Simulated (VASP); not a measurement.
The system is GeI2.

```
Ge I
1.0
     4.20369    0.00000    0.00000
    -2.10185    3.64050    0.00000
     0.00000    0.00000   15.16029
Ge I
2 4
Direct
  0.00000 0.00000 0.00000
  0.00000 0.00000 0.50000
  0.66667 0.33333 0.88360
  0.33333 0.66667 0.11640
  0.66667 0.33333 0.61640
  0.33333 0.66667 0.38360
```

The cell was built by a generator and needn't be a form met in nature.

Base run:

| Property | Result |
| --- | --- |
| Program | VASP 6.6.1 |
| Functional | RPBE |
| Potentials or basis | VASP PAW PBE potentials, release 64 (Ge_d, I) |
| Cutoff | 520 eV |
| k mesh | 5 × 5 × 2 |
| Occupations | fermi-dirac, width 0.05 eV |
| Spin | no spin polarisation |

Its results: band gap on the k mesh 2.08 eV, indirect (least direct gap 2.26 eV).

Task: The run is repeated on the same cell with these changes: functional from RPBE to PBE. What comes out?

Result: Band gap on the k mesh 2.01 eV, indirect (least direct gap 2.20 eV).

Caveats: spin-orbit coupling is left out, which moves the levels of the heavy elements; the mesh misses the band edges, which the band path finds closer together.

Wall time of the runs with 6 atoms in the input: RPBE band structure, 7.5 min; PBE band structure, 7.8 min. They ran on one MPI rank of Intel Xeon Platinum 8375C (Ice Lake). Launch command: `mpirun -np 1 vasp_std > vasp.out`. The times give a sense of scale, and aren't a controlled comparison. The hosts were shared with other jobs.
